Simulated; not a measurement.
Level of theory: DFT PBE+D3(BJ), scalar-relativistic, plane waves, PAW. All cells share a 420 eV cutoff and Γ-centred k meshes spaced at most about 0.3 Å⁻¹ (2π included). No spin polarisation in the final relaxations.

Temperature and zero-point effects are left out. All come from trial cells, and lower structures may exist.

Problem. Order these relaxed structures of BeBrF by energy, lowest first, with the energy over the lowest of them.
1.

```xyz
3
Lattice="3.0638 0.0000 0.0000 0.0000 3.5220 0.0000 0.0000 0.0000 4.6018" Properties=species:S:1:pos:R:3 pbc="T T T"
Be    0.0000    1.7610    0.6381
Br    0.0000    0.0000    1.9688
F     1.5319    1.7610    4.5945
```

2.

```xyz
3
Lattice="3.1776 0.0000 0.0000 -1.5888 2.7519 0.0000 0.0000 0.0000 5.1934" Properties=species:S:1:pos:R:3 pbc="T T T"
Be    1.5888    0.9173    4.3938
Br    0.0000    1.8346    3.0110
F     0.0000    0.0000    0.0483
```

Solution. 1 (0 meV/atom), 2 (380 meV/atom). Forms: 1 Pmm2; 2 P3m1.

Cells relaxed within their symmetry can be saddle points. The Pmm2 cell of BeBrF came from shaking the P3m1 one. Some structure types and database cells were kept out of the candidates from the start, so a known form may be missing.

Timing: of two of the runs behind this (PBE+D3(BJ) cell relaxation; inputs of 3 atoms), the shorter needed 11 s of wall time and the longer 14 s, on one thread of Intel Xeon 6975P-C (Granite Rapids). Launch command: `dft run input.yaml --threads 1 --pin off --max-ram 2048MiB --backend cpu --events-out ev --progress --plain --runs-dir out`. The hosts were shared, and the program was a development build.
